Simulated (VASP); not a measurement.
# Be: convergence, equation of state

Be, P6_3/mmc (no. 194), 2 atoms in the cell. PBEsol; PAW potentials Be (PBE set). VASP 6.6.1.

Wanted: equilibrium volume within 0.05 %; bulk modulus within 0.4 %.

What the run is for: equation of state.

Caution: the series after EDIFF ran at its loose choice, so their scatter is partly unfinished convergence.

The series start from Plane-wave cutoff (eV): 320; Smearing width (eV): 0.1; k-point mesh: 18 × 18 × 10; Volumes: 5 from 0.92 to 1.08; Precision mode (PREC): Accurate; Electronic threshold (eV): 1e-6; Aspherical gradient terms in the spheres (LASPH): yes; Start of each volume: each volume from scratch. Each series keeps the choices made before it, and each single choice may use up half of a tolerance. Times cover all steps of a run.

## Plane-wave cutoff (eV)

| Plane-wave cutoff (eV) | Equilibrium volume (Å³/atom) | Bulk modulus (GPa) | Time (s) |
|---|---|---|---|
| 200 | 7.864 | 121.3 | 19 |
| 250 | 7.873 | 123.2 | 21 |
| 290 | 7.866 | 123.9 | 28 |
| 320 | 7.865 | 124 | 30 |
| 380 | 7.864 | 123.9 | 29 |
| 440 | 7.862 | 124.2 | 34 |
| 520 | 7.861 | 124.2 | 56 |
| 650 (reference) | 7.861 | 124.2 | 69 |

Chosen: 440, the loosest value from which every tighter one stays within half of the tolerance.

## Smearing width (eV)

| Smearing width (eV) | Equilibrium volume (Å³/atom) | Bulk modulus (GPa) | Time (s) |
|---|---|---|---|
| 0.4 | 7.864 | 124 | 34 |
| 0.3 | 7.863 | 124.1 | 34 |
| 0.2 | 7.863 | 124.1 | 35 |
| 0.15 | 7.863 | 124.1 | 37 |
| 0.1 | 7.862 | 124.2 | 34 |
| 0.05 (reference) | 7.863 | 124.1 | 35 |

Chosen: 0.4.

These runs use the 18 × 18 × 10 mesh, and narrower widths need denser meshes.

## k-point mesh

| k-point mesh | Equilibrium volume (Å³/atom) | Bulk modulus (GPa) | Time (s) |
|---|---|---|---|
| 6 × 6 × 3 | 7.902 | 123.7 | 7.5 |
| 8 × 8 × 4 | 7.865 | 125 | 9.5 |
| 10 × 10 × 6 | 7.881 | 123.7 | 13 |
| 12 × 12 × 7 | 7.86 | 124.3 | 16 |
| 15 × 15 × 8 | 7.862 | 124.1 | 24 |
| 18 × 18 × 10 | 7.864 | 124 | 34 |
| 22 × 22 × 12 (reference) | 7.863 | 124.1 | 54 |

Chosen: 15 × 15 × 8.

## Volumes

| Volumes | Equilibrium volume (Å³/atom) | Bulk modulus (GPa) | Time (s) |
|---|---|---|---|
| 5 from 0.88 to 1.12 | 7.862 | 124.2 | 24 |
| 5 from 0.92 to 1.08 | 7.862 | 124.1 | 24 |
| 7 from 0.91 to 1.09 (reference) | 7.862 | 124.1 | 32 |

Chosen: 5 from 0.88 to 1.12.

## Precision mode (PREC)

| Precision mode (PREC) | Equilibrium volume (Å³/atom) | Bulk modulus (GPa) | Time (s) |
|---|---|---|---|
| SingleN | 7.862 | 124.2 | 16 |
| Normal | 7.862 | 124.2 | 16 |
| Accurate (reference) | 7.862 | 124.2 | 24 |

Chosen: SingleN.

## Electronic threshold (eV)

| Electronic threshold (eV) | Equilibrium volume (Å³/atom) | Bulk modulus (GPa) | Time (s) |
|---|---|---|---|
| 0.001 | 7.862 | 124.2 | 14 |
| 0.0001 | 7.862 | 124.2 | 14 |
| 1e-5 | 7.862 | 124.2 | 15 |
| 1e-6 | 7.862 | 124.2 | 16 |
| 1e-7 (reference) | 7.862 | 124.2 | 17 |

Chosen: 0.001.

## Aspherical gradient terms in the spheres (LASPH)

| Aspherical gradient terms in the spheres (LASPH) | Equilibrium volume (Å³/atom) | Bulk modulus (GPa) | Time (s) |
|---|---|---|---|
| yes | 7.862 | 124.2 | 14 |
| no | 7.862 | 124.2 | 12 |

Chosen: yes; no other choice that stays within half of the tolerance saves 30 % of the time.

## Start of each volume

| Start of each volume | Equilibrium volume (Å³/atom) | Bulk modulus (GPa) | Time (s) |
|---|---|---|---|
| each volume from scratch | 7.862 | 124.2 | 14 |
| orbitals of the volume before (WAVECAR) | 7.862 | 124.4 | 8.2 |

Chosen: orbitals of the volume before (WAVECAR), the fastest of those that stay within half of the tolerance.

## All choices together

| Input | Equilibrium volume (Å³/atom) | Bulk modulus (GPa) |
|---|---|---|
| the program's defaults (naive) | 7.923 | 123.3 |
| chosen settings | 7.862 | 124.4 |
| reference settings throughout | 7.862 | 124.2 |

The tolerance is met.

## The input

INCAR:
```
SYSTEM = Be
GGA = PS
ISMEAR = 1
SIGMA = 0.4
LWAVE = .True.
LCHARG = .False.
ISIF = 2
NSW = 0
PREC = SingleN
LASPH = .True.
LREAL = .False.
ALGO = Normal
EDIFF = 0.001
NELM = 120
GGA_COMPAT = .False.
ENCUT = 440
```

KPOINTS:
```
Automatic mesh
0
Gamma
  15 15 8
  0 0 0
```

POSCAR.step1:
```
Be
1.0
    2.1899663599      0.0000000000      0.0000000000
   -1.0949831799      1.8965665011      0.0000000000
    0.0000000000      0.0000000000      3.4346814103
Be
2
Direct
    0.6666666667      0.3333333333      0.7500000000
    0.3333333333      0.6666666667      0.2500000000
```

POSCAR.step2:
```
Be
1.0
    2.2386481342      0.0000000000      0.0000000000
   -1.1193240671      1.9387261544      0.0000000000
    0.0000000000      0.0000000000      3.5110325309
Be
2
Direct
    0.6666666667      0.3333333333      0.7500000000
    0.3333333333      0.6666666667      0.2500000000
```

POSCAR.step3:
```
Be
1.0
    2.2853000000      0.0000000000      0.0000000000
   -1.1426500000      1.9791278553      0.0000000000
    0.0000000000      0.0000000000      3.5842000000
Be
2
Direct
    0.6666666667      0.3333333333      0.7500000000
    0.3333333333      0.6666666667      0.2500000000
```

POSCAR.step4:
```
Be
1.0
    2.3301211831      0.0000000000      0.0000000000
   -1.1650605915      2.0179441385      0.0000000000
    0.0000000000      0.0000000000      3.6544962781
Be
2
Direct
    0.6666666667      0.3333333333      0.7500000000
    0.3333333333      0.6666666667      0.2500000000
```

POSCAR.step5:
```
Be
1.0
    2.3732813542      0.0000000000      0.0000000000
   -1.1866406771      2.0553219431      0.0000000000
    0.0000000000      0.0000000000      3.7221874720
Be
2
Direct
    0.6666666667      0.3333333333      0.7500000000
    0.3333333333      0.6666666667      0.2500000000
```

Commands (each step's output is kept before the next begins):
```
cat potpaw_PBE.64/Be/POTCAR > POTCAR
cp POSCAR.step1 POSCAR
mpirun -np 1 vasp_std > vasp.out
cp POSCAR.step2 POSCAR
mpirun -np 1 vasp_std > vasp.out
cp POSCAR.step3 POSCAR
mpirun -np 1 vasp_std > vasp.out
cp POSCAR.step4 POSCAR
mpirun -np 1 vasp_std > vasp.out
cp POSCAR.step5 POSCAR
mpirun -np 1 vasp_std > vasp.out
```

Limits: Every volume keeps the cell's shape and the atoms' fractional positions, so the modulus is that of a clamped cell, stiffer than the relaxed one, above all in layered crystals.

The chosen input took VASP 6.6.1 8.2 s on 1 core (Intel Xeon Platinum 8259CL @ 2.50GHz (Skylake/Cascade Lake)), a shared host.

## An input that fails: cutoff far too low, on coarse grids (PREC = Low)

It runs to its end, but against the unchanged starting input it is off by 1.1 % in the equilibrium volume, 17 % in the bulk modulus.

Changes against the starting input:
```
(all steps)
- PREC = Accurate
- NELM = 120
- ENCUT = 320
+ PREC = Low
+ NELM = 54
+ ENCUT = 150
```
